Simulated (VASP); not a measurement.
# BN in VASP: notebook

Runs on BN. Level: PBEsol. Tasks: single point.

All numbers are computed with VASP 6.6.1; they aren't measurements. Logs are shortened: lines on timing, memory, paths and dates and some standing lists are left out, and cuts for length are marked.

## Step 1: The slab as given

The cell holds a slab with vacuum, 32 atoms: a = 10.040 Å, b = 10.040 Å, c = 12.000 Å, α = 90.00°, β = 90.00°, γ = 120.00°.

The cell was built by a generator and needn't be a form met in nature.

## Step 2: Single point, PBEsol

INCAR

```
SYSTEM = BN
PREC     = Accurate       ! precision mode
ENCUT    = 520            ! plane-wave cutoff, eV
EDIFF    = 1E-7           ! SCF threshold, eV
ISMEAR   = -1             ! smearing method
SIGMA    = 0.02           ! smearing width, eV
LREAL    = Auto         
LASPH    = .TRUE.         ! aspherical terms in the spheres
NELM     = 60             ! most SCF steps
ALGO     = Normal         ! electronic algorithm
ISIF     = 2              ! what is computed and relaxed
LWAVE    = .FALSE.        ! write WAVECAR
LCHARG   = .FALSE.        ! write CHGCAR
GGA      = PS             ! functional
NBANDS   = 86             ! bands
```

KPOINTS

```
Automatic mesh
0
G
  1 1 1
  0 0 0
```

POSCAR

```
BN
1.0
   10.0400000000      0.0000000000      0.0000000000
   -5.0200000000      8.6948950000      0.0000000000
    0.0000000000      0.0000000000     12.0000000000
B N
16 16
Direct
   -0.0100596583     -0.0038643365      0.0836250000
   -0.0020655229      0.2445342928      0.1108333333
   -0.0006909781      0.4973033027      0.1095166667
    0.0008567078      0.7469325392      0.0675916667
    0.2451578217     -0.0000230020      0.0945666667
    0.2392854536      0.2441087558      0.1114166667
    0.2493644842      0.4939680123      0.1070000000
    0.2548110610      0.7494627595      0.0609333333
    0.4841930058     -0.0005980521      0.0618583333
    0.4969706431      0.2538616050      0.0884750000
    0.4985185858      0.4938300002      0.0952166667
    0.4969216705      0.7448393569      0.0676000000
    0.7414737500      0.0021506873      0.0775416667
    0.7494585753      0.2595546007      0.0781833333
    0.7520387932      0.5115875465      0.0707250000
    0.7366507491      0.7508313786      0.0793333333
    0.1551534234      0.0740319463      0.0942916667
    0.1592708088      0.3267089482      0.1334333333
    0.1674453036      0.5769822407      0.0891500000
    0.1717971776      0.8359847934      0.0619166667
    0.4126966797      0.0905128814      0.0936166667
    0.4115720640      0.3362317774      0.0985000000
    0.4196468900      0.5801105131      0.0966083333
    0.4094416906      0.8258754131      0.0431166667
    0.6517886458      0.0860274908      0.0582083333
    0.6706894225      0.3444664944      0.0915916667
    0.6669449016      0.5912204805      0.0674250000
    0.6625139121      0.8442310114      0.0772000000
    0.9109450250      0.0827267034      0.0886833333
    0.9130603374      0.3362202764      0.0979333333
    0.9141373594      0.5831352765      0.0880333333
    0.9063173336      0.8239892489      0.0683666667
```

Potentials or basis: VASP PAW PBE potentials, release 64 (B, N).

Run with:

```console
$ cat potpaw_PBE.64/B/POTCAR potpaw_PBE.64/N/POTCAR > POTCAR
$ mpirun -np 1 vasp_gam > vasp.out
```

OUTCAR:

```text
SYSTEM = BN
   PREC = Accurate
   ENCUT = 520
   EDIFF = 1E-7
   ISMEAR = -1
   LREAL = Auto
   LASPH = .TRUE.
   NELM = 60
   ISIF = 2
   GGA = PS

 ion  position               nearest neighbor table
   1  0.990  0.996  0.084-  29 1.44  17 1.44  32 1.51
   2  0.998  0.245  0.111-  18 1.43  29 1.43  30 1.54
   3  0.999  0.497  0.110-  30 1.41  19 1.48  31 1.51
   4  0.001  0.747  0.068-  31 1.45  20 1.49  32 1.49
   5  0.245  1.000  0.095-  17 1.43  21 1.46  20 1.48
   6  0.239  0.244  0.111-  18 1.44  17 1.49  22 1.51
[... 24 lines left out ...]
  31  0.914  0.583  0.088-  15 1.43   4 1.45   3 1.51
  32  0.906  0.824  0.068-  16 1.49   4 1.49   1 1.51

  LATTYP: Found a hexagonal cell.
 ALAT       =    10.0400000000
 C/A-ratio  =     1.1952191235

  Lattice vectors:

 A1 = (  10.0400000000,   0.0000000000,   0.0000000000)
 A2 = (  -5.0200000000,   8.6948950000,   0.0000000000)
 A3 = (   0.0000000000,   0.0000000000,  12.0000000000)

Analysis of symmetry for initial positions (statically):
=====================================================================
 Subroutine PRICEL returns:
 Original cell was already a primitive cell.

 Routine SETGRP: Setting up the symmetry group for a
 hexagonal supercell.

 Subroutine GETGRP returns: Found  1 space group operations
 (whereof  1 operations were pure point group operations)
 out of a pool of 24 trial point group operations.

The static configuration has the point symmetry C_1 .

Analysis of symmetry for dynamics (positions and initial velocities):
=====================================================================
 Subroutine PRICEL returns:
 Original cell was already a primitive cell.

 Routine SETGRP: Setting up the symmetry group for a
 hexagonal supercell.

 Subroutine GETGRP returns: Found  1 space group operations
 (whereof  1 operations were pure point group operations)
 out of a pool of 24 trial point group operations.

The dynamic configuration has the point symmetry C_1 .

 Subroutine INISYM returns: Found  1 space group operations
 (whereof  1 operations are pure point group operations),
 and found     1 'primitive' translations

----------------------------------------------------------------------------------------
[... 130 lines left out ...]
   LREAL  =      T    real-space projection
   EDIFFG = 0.1E-05   stopping-criterion for IOM
   NSW    =      0    number of steps for IOM
   IBRION =     -1    ionic relax: 0-MD 1-quasi-New 2-CG
   NFREE  =      0    steps in history (QN), initial steepest desc. (CG)
   ISIF   =      2    stress and relaxation
   ISYM   =      2    0-nonsym 1-usesym 2-fastsym
   POTIM  = 0.5000    time-step for ionic-motion
   TEBEG  =    0.0;   TEEND  =   0.0 temperature during run
   PSTRESS=    0.0 pullay stress
   NELECT =     128.0000    total number of electrons
   NUPDOWN=      -1.0000    fix difference up-down
   EMIN   =  10.00;   EMAX   =-10.00  energy-range for DOS
   EFERMI =   0.00;   METHOD = LEGACY
   ISMEAR =    -1;   SIGMA  =   0.02  broadening in eV -4-tet -1-fermi 0-gaus
   EFERMI_NEDOS =   21; number of points for ismear=-14 and -15
   IALGO  =     38    algorithm
   IMIX   =      4    mixing-type and parameters
     AMIX     =   0.40;   BMIX     =  1.00
     AMIX_MAG =   1.60;   BMIX_MAG =  1.00
  volume/ion in A,a.u.               =      32.74       220.92
  Fermi-wavevector in a.u.,A,eV,Ry     =   0.812366  1.535149  8.979008  0.659938
  Thomas-Fermi vector in A             =   1.921895
   LORBIT       =      0    0 simple, 1 ext, 2 COOP (PROOUT), +10 PAW based schemes
   GGA     = PS    functional components
   LHFCALC =     F    Hartree Fock is set to
   AEXX    =    0.0000 exact exchange contribution
   IVDW    =     0    specifies the selected vdW correction
   LEPSILON=     F    determine dielectric tensor
   LRPA    =     F    only Hartree local field effects (RPA)
 non-spin polarized calculation
  energy-cutoff  :      520.00
  volume of cell :     1047.56
 maximum number of plane-waves:     14138
 NGX is ok and might be reduce to    80
   NGX = 37   NGY = 37   NGZ = 45

 number of electron     127.9999998 magnetization

 Free energy of the ion-electron system (eV)
  ---------------------------------------------------
  ext. energy  EPLUGINS =         0.00000000
  ---------------------------------------------------
  free energy    TOTEN  =      -288.28775755 eV

  energy without entropy =     -288.28775755  energy(sigma->0) =     -288.28775755

 E-fermi :  -3.6828     XC(G=0):  -3.5143

 val. band max:       -4.2304610065   @ k =   0.0000   0.0000   0.0000
 cond. band min:       0.6824067464   @ k =   0.0000   0.0000   0.0000
 fundamental gap:      4.9128677529
 Fermi energy:        -3.6827903441

 k-point     1 :       0.0000    0.0000    0.0000
  band No.  band energies     occupation
      1     -21.2063      2.00000
      2     -20.2829      2.00000
      3     -20.1655      2.00000
      4     -20.1225      2.00000
      5     -20.0249      2.00000
      6     -19.9371      2.00000
[... 68 lines left out ...]
     75       2.3870      0.00000
     76       2.9137      0.00000
 [bands above 76 left out]

------------------------ aborting loop because EDIFF is reached ----------------------------------------

  FORCE on cell =-STRESS in cart. coord.  units (eV):
  Direction    XX          YY          ZZ          XY          YZ          ZX
  --------------------------------------------------------------------------------------
  -------------------------------------------------------------------------------------
  Total      -13.5845116    -13.1166961     -4.5185165      1.3870965      0.7259031     -0.8517963
  in kB      -20.7766399    -20.0611459     -6.9107813      2.1214751      1.1102223     -1.3027678
  external PRESSURE =     -15.9161890 kB  Pullay stress =       0.0000000 kB

 VOLUME and BASIS-vectors are now :
 -----------------------------------------------------------------------------
  energy-cutoff  :      520.00
  volume of cell :     1047.56
      direct lattice vectors                 reciprocal lattice vectors
    10.040000000  0.000000000  0.000000000     0.099601594  0.057505007  0.000000000
    -5.020000000  8.694895000  0.000000000     0.000000000  0.115010014  0.000000000
     0.000000000  0.000000000 12.000000000     0.000000000  0.000000000  0.083333333

 POSITION                                       TOTAL-FORCE (eV/Angst)
 -----------------------------------------------------------------------------------
      4.93840      8.66129      1.00350         0.536060     -2.002023     -0.189999
      8.79170      2.12620      1.33000        -2.686046      1.080690     -0.692035
      7.53660      4.32400      1.31420        -0.666690      1.712073     -2.766717
     -3.74100      6.49450      0.81110        -0.848695      0.734886      0.793898
     -2.55850      8.69470      1.13480         0.354785     -0.837808     -2.217609
      1.17700      2.12250      1.33700         1.303299     -0.170813     -0.159577
[... 24 lines left out ...]
      6.25060      5.07030      1.05640         1.848621      0.732372     -0.379251
      4.96300      7.16450      0.82040        -0.025805      2.528796      0.571766
 -----------------------------------------------------------------------------------
    total drift:                                0.002414      0.002149     -0.001141

  FREE ENERGIE OF THE ION-ELECTRON SYSTEM (eV)
  ---------------------------------------------------
  free  energy   TOTEN  =      -288.2877575513 eV

  energy  without entropy=     -288.2877575513  energy(sigma->0) =     -288.28775755
```

Run time: 4.1 min. Hardware: 1 thread of Intel Xeon 6975P-C (Granite Rapids), shared host; peak memory 1 GiB.

Results:

| Quantity | Value |
| --- | --- |
| Free energy | -288.2878 eV |
| Largest force | 4.193 eV/Å |
| Band gap on the k mesh | 4.91 eV, direct |

Forces in eV/Å, atoms in the order of the input:
```
B    0.536 -2.002 -0.190
B   -2.686  1.081 -0.692
B   -0.667  1.712 -2.767
B   -0.849  0.735  0.794
B    0.355 -0.838 -2.218
B    1.303 -0.171 -0.160
B   -0.246  0.711  0.126
B   -3.038 -2.695  1.045
B    1.899  0.208  0.051
B    0.879  1.330  0.980
B    0.156  3.313 -1.346
B   -1.117  0.820  0.487
B   -1.142  2.954 -1.083
B   -0.488 -1.899  0.571
B    0.549 -1.416  2.053
B    2.597  1.689 -1.233
N   -0.179  2.179  0.886
N    0.802  0.807 -1.073
N   -0.584  1.229  0.551
N   -1.113 -0.559  1.143
N    0.232 -2.239 -0.651
N    0.220 -3.394  0.283
N   -1.758  0.504 -0.329
N    2.235  2.123  0.857
N    2.488  0.864  1.085
N   -2.234 -0.760 -1.713
N   -1.711 -2.906  0.893
N    0.422 -4.015  0.271
N   -0.654 -0.248  0.326
N    1.968 -2.380  0.858
N    1.849  0.732 -0.379
N   -0.026  2.529  0.572
```

Levels at points of the mesh, in eV from the valence-band top:
| k point | band 61 | band 62 | band 63 | band 64 | band 65 | band 66 | band 67 | band 68 |
| --- | --- | --- | --- | --- | --- | --- | --- | --- |
| (0.00, 0.00, 0.00) | -0.18 | -0.13 | -0.08 | 0.00 | 4.91 | 5.07 | 5.23 | 5.32 |

Caveat: the PAW data sets were made with another functional, which shifts forces and pressure a little.

## Step 3: Single point, PBEsol

INCAR

```
  ALGO = Fast
  EDIFF = 1E-7
  ENCUT = 520
  GGA = PS
  ISIF = 2
  ISMEAR = -1
  LASPH = True
  LCHARG = False
  LREAL = Auto
  LWAVE = False
  NBANDS = 86
  NELM = 60
  PREC = Accurate
  SIGMA = 0.02
```

KPOINTS

```
k-points
0
Gamma
  1 1 1
```

POSCAR

```
BN
1.0
   10.0400000000      0.0000000000      0.0000000000
   -5.0200000000      8.6948950000      0.0000000000
    0.0000000000      0.0000000000     12.0000000000
B N
16 16
Direct
    0.0054306831      0.0012996132      0.0940833333
   -0.0023768540      0.2407044593      0.1230666667
   -0.0114688149      0.4926799001      0.1011250000
   -0.0050454433      0.7397099102      0.0646166667
    0.2400378493     -0.0053824687      0.0707666667
    0.2455821412      0.2564033263      0.1088583333
    0.2575500129      0.5141637708      0.1180916667
    0.2489979685      0.7396294032      0.0835416667
    0.4873845829     -0.0116850175      0.0662916667
    0.4944716446      0.2451783489      0.0818916667
    0.4970430086      0.5002015551      0.0873583333
    0.5022811155      0.7586060556      0.0625750000
    0.7596212847     -0.0047614146      0.0821000000
    0.7454949828      0.2455118779      0.1020583333
    0.7397449616      0.4993504809      0.0779000000
    0.7570814242      0.7479676293      0.0640250000
    0.1673975134      0.0885002062      0.0913666667
    0.1638399362      0.3414647330      0.1256500000
    0.1611717250      0.5919450436      0.1244000000
    0.1570635415      0.8207804695      0.0512916667
    0.4099751441      0.0808865432      0.0654750000
    0.4159669259      0.3272724973      0.1065583333
    0.4225287166      0.5860335289      0.0937750000
    0.4160009910      0.8324999899      0.0679083333
    0.6702151460      0.0782988179      0.0902583333
    0.6539367049      0.3275945253      0.1001666667
    0.6594087312      0.5825027214      0.0698583333
    0.6710841155      0.8345586692      0.0541916667
    0.9293654587      0.0824161764      0.1105500000
    0.9153770799      0.3296187015      0.1078416667
    0.9067898058      0.5779023208      0.0842833333
    0.9205122418      0.8254268740      0.0669916667
```

Potentials or basis: VASP PAW PBE potentials, release 64 (B, N).

Run with:

```console
$ cat potpaw_PBE.64/B/POTCAR potpaw_PBE.64/N/POTCAR > POTCAR
$ mpirun -np 1 vasp_gam > vasp.out
```

It took 4.2 min on 1 thread of Intel Xeon 6975P-C (Granite Rapids), shared host; peak memory 1 GiB.

The run converged. Its results:

```
Free energy            : -287.8207 eV
Largest force          : 5.936 eV/Å
Band gap on the k mesh : 4.96 eV, direct
```

Forces in eV/Å, atoms in the order of the input:
```
B    1.378 -2.608 -1.221
B   -0.855  3.944 -0.785
B    0.785  1.608  1.041
B    0.947 -0.027  0.388
B    1.040 -0.002 -0.890
B    2.032 -0.352  0.006
B   -1.264 -1.924  0.150
B   -3.239  3.068 -1.348
B    1.687  5.596  1.038
B   -0.642 -0.680  1.299
B    1.111 -2.018  0.721
B    3.035 -2.531  1.549
B   -1.848  1.585  0.569
B   -0.404 -0.147 -0.532
B    1.091 -2.039  1.531
B   -2.358  0.035 -0.344
N    0.713 -0.990  0.144
N    1.880 -0.164 -0.185
N    2.071 -2.679 -1.011
N    2.234  1.912  1.625
N    0.533 -1.886  0.033
N   -2.969  2.455 -1.197
N   -3.360  2.052 -0.558
N   -1.026 -3.012 -0.125
N   -1.437 -0.822 -0.845
N    3.183  1.352 -1.292
N    1.341  0.160 -0.396
N    0.815 -0.074  0.510
N   -3.915 -2.310 -0.422
N   -0.723 -1.233  0.443
N    0.573 -1.458 -0.676
N   -2.408  3.191  0.781
```

Levels at points of the mesh, in eV from the valence-band top:
| k point | band 62 | band 63 | band 64 | band 65 | band 66 | band 67 |
| --- | --- | --- | --- | --- | --- | --- |
| (0.00, 0.00, 0.00) | -0.18 | -0.18 | 0.00 | 4.96 | 5.06 | 5.16 |

Caveat: the PAW data sets were made with another functional, which shifts forces and pressure a little. PBEsol gaps usually lie below the measured ones, often by a third to a half.

## Step 4: Single point, PBEsol

INCAR

```
ALGO = Normal
EDIFF = 1E-7
ENCUT = 520
GGA = PS
ISIF = 2
ISMEAR = -1
LASPH = True
LCHARG = False
LREAL = Auto
LWAVE = False
NBANDS = 86
NELM = 100
PREC = Accurate
SIGMA = 0.02
```

KPOINTS is that of step 3.

POSCAR

```
BN
1.0
   10.0400000000      0.0000000000      0.0000000000
   -5.0200000000      8.6948950000      0.0000000000
    0.0000000000      0.0000000000     12.0000000000
B N
16 16
Direct
   -0.0029930478     -0.0104084063      0.0952416667
   -0.0053328782      0.2247525703      0.1218000000
    0.0039700503      0.4850317341      0.0719916667
    0.0088588900      0.7571799314      0.0619833333
    0.2492364278     -0.0126626026      0.0819250000
    0.2414805425      0.2307100891      0.0895916667
    0.2492485574      0.4746923338      0.1016250000
    0.2481891826      0.7372946999      0.0829916667
    0.4921832047     -0.0123865786      0.0842833333
    0.5109896524      0.2551267152      0.0699833333
    0.4949965216      0.4834790989      0.0688333333
    0.4827374354      0.7277258667      0.0912166667
    0.7448153397     -0.0207478066      0.1018750000
    0.7436272414      0.2356210167      0.1090083333
    0.7657826714      0.5188561794      0.0619333333
    0.7461742160      0.7436432527      0.0796666667
    0.1627735931      0.0674993775      0.0826500000
    0.1651888737      0.3106765522      0.1101750000
    0.1741518133      0.5590406785      0.0897500000
    0.1770297182      0.8308323447      0.0587250000
    0.4163592823      0.0841528276      0.0882916667
    0.4146895404      0.3226260927      0.0686750000
    0.4103889374      0.5594432135      0.0916416667
    0.4177710823      0.8269565072      0.0936416667
    0.6650131771      0.0708231669      0.1008750000
    0.6838631219      0.3368298295      0.0769500000
    0.6717917379      0.5810535952      0.0675916667
    0.6631177183      0.8185262732      0.0739416667
    0.9035224026      0.0578615383      0.1065000000
    0.9150118410      0.3219360326      0.1008250000
    0.9270248258      0.5887707672      0.0597250000
    0.9134644077      0.8237017238      0.0766750000
```

Run with:

```console
$ cat potpaw_PBE.64/B/POTCAR potpaw_PBE.64/N/POTCAR > POTCAR
$ mpirun -np 1 vasp_gam > vasp.out
```

It took 3.7 min on 1 thread of Intel Xeon 6975P-C (Granite Rapids), shared host; peak memory 1 GiB.

Results (log left out):

| Item | Value |
| --- | --- |
| Free energy | -287.1054 eV |
| Largest force | 5.980 eV/Å |
| Band gap on the k mesh | 4.49 eV, direct |

Forces on the atoms (eV/Å):
```
B    0.646 -1.895 -1.184
B   -1.750  2.277 -2.444
B   -0.735  0.695  1.949
B    0.692 -2.518 -0.004
B    0.650  3.269 -0.801
B    3.357  0.402 -0.699
B   -0.377 -0.176 -0.195
B    1.358 -0.928 -0.439
B    1.249  3.532  1.690
B    1.086 -1.677  1.351
B    1.748  1.922  0.993
B    3.458  1.476 -0.978
B   -3.220  0.276 -1.284
B    1.154  2.286 -2.764
B    2.162 -5.486  0.992
B    1.962 -1.037 -1.208
N   -0.814 -0.056  0.912
N   -2.430 -0.456  0.753
N   -4.760  3.369 -0.999
N   -0.761 -2.593  1.073
N    2.090 -1.546 -0.921
N   -0.659 -0.723 -0.255
N    0.177  2.452 -0.056
N   -1.606 -3.311 -0.277
N   -1.136 -1.360  0.295
N   -3.203 -0.420 -0.057
N   -3.259 -0.903 -0.214
N   -3.818 -0.051  1.761
N    2.310  3.340  1.588
N    1.473 -1.383  1.083
N    2.509 -0.471 -0.233
N    0.447  1.696  0.571
```

Levels at points of the mesh, in eV from the valence-band top:
```
           k point  band 60  band 61  band 62  band 63  band 64  band 65  band 66  band 67  band 68  band 69
(0.00, 0.00, 0.00)    -0.70    -0.53    -0.40    -0.16     0.00     4.49     4.79     4.89     5.12     5.33
```

Caveat: the PAW data sets were made with another functional, which shifts forces and pressure a little.
